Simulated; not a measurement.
Structure: Bi4SeSO4 on the sites of the oxychalcogenide structure (relaxed group C2/m), at its r2SCAN+rVV10 minimum. Bi has 4 O at 2.30–2.32 Å and 2 S at 3.20 Å and 2 Se at 3.25 Å; Bi has 4 O at 2.30 Å and 2 Se at 3.25 Å and 2 S at 3.25 Å; S has 8 Bi at 3.20–3.25 Å; O has 4 Bi at 2.30–2.31 Å; O has 4 Bi at 2.30–2.32 Å; Se has 8 Bi at 3.25 Å.

Space group C2/m (No. 12). a = 12.649 Å, b = 3.852 Å, c = 7.703 Å, α = 90.00°, β = 107.40°, γ = 90.00°

| atom | site | symmetry | x | y | z |
| --- | --- | --- | --- | --- | --- |
| Bi | 4i | m | 0.8564 | 0.5000 | 0.1739 |
| Bi | 4i | m | 0.6465 | 0.0000 | 0.3223 |
| S | 2a | 2/m | 0.0000 | 0.0000 | 0.0000 |
| O | 4i | m | 0.7512 | 0.0000 | 0.1246 |
| O | 4i | m | 0.7512 | 0.5000 | 0.3748 |
| Se | 2c | 2/m | 0.0000 | 0.0000 | 0.5000 |

4 runs of the program on this cell differ in the functional (and in the settings that go with it). Levels are in eV from each run's valence top; v1 is the last filled band, c1 the first empty one.

Run A, mean stress -0.3 GPa (compression positive):
```
point     v2     v1    c1    c2
    Γ  -0.09  -0.04  2.02  4.21
    C  -0.10  -0.05  3.63  3.63
   Y₂  -0.09   0.00  2.76  4.19
   M₂  -0.43  -0.24  4.22  4.25
    D  -1.17  -1.10  4.33  4.35
    A  -0.62  -0.46  4.11  4.14
```

Run B, mean stress -0.2 GPa (compression positive):
```
point     v2     v1    c1    c2
    Γ  -0.10  -0.03  1.36  3.54
    C  -0.10  -0.05  2.95  2.95
   Y₂  -0.10   0.00  2.10  3.52
   M₂  -0.43  -0.24  3.53  3.57
    D  -1.16  -1.09  3.65  3.66
    A  -0.62  -0.45  3.42  3.45
```

Run C, mean stress +1.3 GPa (compression positive):
```
point     v2     v1    c1    c2
    Γ  -0.08  -0.03  1.07  3.22
    C  -0.08  -0.04  2.59  2.59
   Y₂  -0.08   0.00  1.77  3.20
   M₂  -0.39  -0.22  3.15  3.19
    D  -1.03  -0.98  3.25  3.27
    A  -0.56  -0.43  3.05  3.07
```

Run D, mean stress +4.5 GPa (compression positive):
```
point     v2     v1    c1    c2
    Γ  -0.13  -0.03  0.69  2.77
    C  -0.13  -0.04  2.24  2.24
   Y₂  -0.13   0.00  1.37  2.76
   M₂  -0.42  -0.22  2.75  2.77
    D  -1.02  -0.96  2.87  2.89
    A  -0.56  -0.43  2.66  2.68
```

Task: Match the runs to PBE, r2SCAN, HSE06, PBE0.

Result: A is PBE0, B is HSE06, C is r2SCAN, D is PBE. In order of the gap: PBE 0.69, r2SCAN 1.07, HSE06 1.36, PBE0 2.02 eV.

The calculation is spin-unpolarised, and the structure need not be a phase that has been made.

Spin-orbit coupling is left out; in compounds of Pb, Bi, Tl or Hg it can lower a gap by up to about 1 eV, split its edges or invert the bands.

The program warns that its thresholds are loose for a hybrid's stress.

The meshes of the hybrids are coarse, so their gaps aren't converged to the digits shown.

Run times: 6 timed runs behind this (inputs of 10 atoms) took 27 s to 2.8 min of wall time each (median 48 s), on 2 threads of AMD EPYC 7R13 (Zen 3), plus one NVIDIA H100 GPU for 2 of the runs. Among them: PBE band structure, 27 s on 2 threads; r2SCAN single point, 44 s on 2 threads; PBE0 single point, 45 s on one NVIDIA H100 GPU, with 2 threads; HSE06 single point, 51 s on one NVIDIA H100 GPU, with 2 threads; r2SCAN+rVV10 relaxation, 2.8 min on 2 threads. Launch command of the longest: `dft run input.yaml --threads 2 --pin off --max-ram 18432MiB --backend cpu --events-out ev --progress --plain --runs-dir out`. Each time covers all that its run computed. The hosts were shared, so the times are rough. The program was a development build.
